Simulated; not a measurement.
Method: DFT PBE, scalar-relativistic, plane waves, PAW, and for the lanthanide a 4f-in-core norm-conserving potential. All cells share a 770 eV cutoff and Γ-centred k meshes spaced at most about 0.3 Å⁻¹ (about 0.25 or finer for metals, 2π included). No spin polarisation in the final relaxations.

These are static total energies at zero pressure. All come from trial cells, and lower structures may exist.

Question: These unrelaxed guesses for ErCl are each relaxed within their symmetry. Order them by the energy at which they end, lowest first.
A.

```
Er Cl
1.0
     3.99035    0.00000    0.00000
    -1.99517    3.45574    0.00000
     0.00000    0.00000    4.26247
Er Cl
1 1
Direct
  0.00000 0.00000 0.50000
  0.66667 0.33333 0.00000
```

B.

```
Er Cl
1.0
     5.78596    0.00000    0.00000
    -2.89298    5.01079    0.00000
     0.00000    0.00000    4.78877
Er Cl
3 3
Direct
  0.50000 0.00000 0.00000
  0.50000 0.50000 0.00000
  0.00000 0.50000 0.00000
  0.00000 0.00000 0.00000
  0.33333 0.66667 0.50000
  0.66667 0.33333 0.50000
```

C.

```
Er Cl
1.0
     0.00000    3.20311    3.20311
     3.20311    0.00000    3.20311
     3.20311    3.20311    0.00000
Er Cl
1 1
Direct
  0.75000 0.75000 0.75000
  0.00000 0.00000 0.00000
```

D.

```
Er Cl
1.0
     0.00000    3.10482    3.10482
     3.10482    0.00000    3.10482
     3.10482    3.10482    0.00000
Er Cl
1 1
Direct
  0.00000 0.00000 0.00000
  0.50000 0.50000 0.50000
```

Answer: A (ends in P-6m2, tungsten carbide type, 0 meV/atom), D (ends in Fm-3m, rock salt type, 0.34 eV/atom), C (ends in F-43m, zinc blende type, 0.43 eV/atom), B (ends in P6/mmm, 0.50 eV/atom).

Cells relaxed within their symmetry can be saddle points. Some structure types and database cells were kept out of the candidates from the start, so a known form may be missing.

The lanthanide is trivalent by construction, without f bands, f moments or other valences.

Run times: 4 of the runs behind this (PBE cell relaxation; inputs of 2 to 6 atoms) took 2.4 to 3.4 min of wall time each, on one thread of Intel Xeon at 2.5 GHz (Skylake/Cascade Lake). Launch command: `dft run input.yaml --threads 1 --pin off --max-ram 2560MiB --backend cpu --events-out ev --progress --plain --runs-dir out`. The hosts were shared, and the program was a development build.
